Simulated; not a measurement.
## Forms of ZnCdSe4S2: one energy to predict

The calculation used DFT PBE, scalar-relativistic, plane waves, PAW. All cells share a 420 eV cutoff and Γ-centred k meshes spaced about 0.3 Å⁻¹ or finer (0.25 for metals, 2π included). No spin polarisation.

Temperature and zero-point effects are left out. Rows are sorted by volume; energies count from the lowest form computed. Coordination counts S or Se atoms around Cd and Zn (for each partner element, those within 1.25 times its shortest distance or 1.15 times the sum of covalent radii, where it is the nearest in units of that sum or under 1.3; a plus sign parts groups by distance over the sum of covalent radii). The table shows 5 of 6 forms computed.

```tsv
row	form	source	atoms	coordination	V (Å³/atom)	gap on mesh (eV)	ΔE (meV/atom)
1	P3m1	invented	8	Zn 4, Cd 4	23.5	0	73
2	Cmmm	invented	8	Zn 2+2, Cd 4	24.9	0	204
3	Pm	invented	8	Zn 3, Cd 5	27.4	0	0
4	P-4	invented	8	Zn 4, Cd 4	29.4	0.57	?
5	P-4m2	invented	8	Zn 4, Cd 4	30.4	0	39
```

The cell of row 4:

Space group P-4 (No. 81). a = 7.048 Å, b = 7.048 Å, c = 4.735 Å, α = 90.00°, β = 90.00°, γ = 90.00°
```json
{"atom": "Zn", "site": "1a", "symmetry": "-4..", "x": "0.0000", "y": "0.0000", "z": "0.0000"}
{"atom": "Cd", "site": "1c", "symmetry": "-4..", "x": "0.5000", "y": "0.5000", "z": "0.0000"}
{"atom": "Se", "site": "4h", "symmetry": "1", "x": "0.1769", "y": "0.6946", "z": "0.1370"}
{"atom": "S", "site": "2g", "symmetry": "2..", "x": "0.0000", "y": "0.5000", "z": "0.8695"}
```

Question: How far above the lowest form does the open row lie?

Answer: 38 meV/atom, which puts it above row 3 and level, within the accuracy, with row 5. Counting S or Se atoms around Cd and Zn, row 4 has Zn 4, Cd 4 and the lowest form (row 3) has Zn 3, Cd 5. The lowest form (row 3) holds Se–Se pairs (shortest 2.21 Å); in row 4 the shortest Se–Se distance is 3.71 Å.

An observed structure of this formula, if there is one, may be missing.

Weakly bound directions are ill-defined at this level, which has no dispersion term (Pm, P-4, P-4m2, P3m1, Cmmm), and this can change margins and order among such cells. Kohn–Sham gaps at this level usually fall short of measured ones. The zero gap of Pm may come from the functional, which often closes small gaps, or the cell may be a true semimetal. Cells relaxed within their symmetry can be saddle points. Some structure types and database cells were kept out of the candidates from the start, so a known form may be missing.

Run times: 12 of the runs behind this (PBE cell relaxation; inputs of 8 atoms) took 1.7 to 27 min of wall time each (median 5.7 min), on 1 to 4 threads of Arm Neoverse N1. Launch command of the longest: `dft run input.yaml --threads 1 --pin off --max-ram 2560MiB --backend cpu --events-out ev --progress --plain --runs-dir out`. The hosts were shared, and the program was a development build.
